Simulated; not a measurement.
**Relaxing palladium (hcp)**

Level of theory: DFT, revPBE, plane waves (420 eV) with PAW, scalar-relativistic. (PAW data from PBE, frozen cores regenerated.)

k-point mesh 13×13×7, Fermi-Dirac smearing 0.05 eV, starting moments 0.50 ×2 μB. Cell and atoms relax.

Starting structure:

```xyz
2
Lattice="2.7505 0.0000 0.0000 -1.3753 2.3820 0.0000 0.0000 0.0000 4.4916" Properties=species:S:1:pos:R:3 pbc="T T T"
Pd    0.0000    1.5880    1.1229
Pd    1.3753    0.7940    3.3687
```

Problem. What cell does the relaxation end in?

Solution. P6_3/mmc (spin ignored) with a = 2.794 Å, c = 4.661 Å (c/a = 1.668); 15.75 Å³ per atom against 14.71 at the start (7.1 %).

Problem. How much energy does the relaxation gain?

Solution. 38.8 meV per atom.

Path of the relaxation (the plane waves are chosen anew near the end, which can shift the energy a little):

```tsv
step	E − E(final) (meV/atom)	V (Å³/atom)	P (GPa)	max force (eV/Å)
0	38.82	14.714	12.31	0.000
1	13.47	16.438	-5.67	0.000
2	0.84	15.858	-0.97	0.000
3	0.38	15.742	0.10	0.000
4	0.35	15.748	0.04	0.000
5	0.34	15.752	0.00	0.000
6	0.00	15.752	-0.04	0.000
```

Problem. Which magnetic state does it end in?

Solution. ferromagnetic, net 0.31 μB per atom; moments 0.32 ×2 μB.

Cost: the revPBE relaxation behind this (2 atoms in its input) needed 21 s of wall time on 2 threads of Arm Neoverse V1. The host was shared, so the time is rough. The program was a development build.
